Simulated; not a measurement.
## Notes on ScCoS$_{2}$

```yaml
crystal:
  lattice:
    - [1.84140, 3.18940, 0.00000]
    - [-1.84140, 3.18940, 0.00000]
    - [0.00000, 0.00000, 6.01553]
  atoms:
    - { symbol: S, position: [0.33330, 0.33340, 0.77600] }
    - { symbol: S, position: [0.66670, 0.66660, 0.25420] }
    - { symbol: Co, position: [0.33330, 0.33340, 0.41260] }
    - { symbol: Sc, position: [0.00000, 0.00000, 0.00000] }
```

Single point with PBE, spin-orbit coupling. Cutoff 420 eV, PAW datasets, 6×6×3 Γ-centred k mesh, methfessel-paxton filling (width 0.0913 eV).

Magnetic state (reached from a saved solution, and it need not be the lowest): Co3 along (0.50, 0.87, 0.00).

Moments: Co3 1.83 μB of spin moment in Bader basins; net size 1.99 μB a cell.
Stress: The pressure is 0.4 GPa (compression positive), so with the atoms held at these fractions the cell is close to zero pressure; the forces are large, so a full relaxation may end otherwise. The principal stresses -0.4, -0.4, 2.1 GPa differ, so its shape would change too.
Electronic structure: It is a metal, with about 1.6 states/eV a cell as the mean within 0.25 eV of the Fermi level, mostly Co d (74 %) and S p (13 %).
Forces: The largest is on Co3: 1.20 eV/Å, components (0.00, 0.00, -1.20). It makes 180° with the line to a nearest neighbour, S1 at 2.19 Å, pointing away from it.
Charges: Bader charges in e: Sc +1.71, Co +0.61, S -1.18 to -1.14. In the mean Sc gives up most and S takes most.

Origin: a known structure type with other elements, at an estimated volume, so it need not be a known compound. Caveats: semilocal functionals often miss the gap of such magnets; the k mesh is coarse if the cell is a metal; the SCF threshold is loose for a stress.

Timing: the run behind this (4 atoms in its input) needed 2.4 min on 2 threads (processor not recorded). The program was a development build.
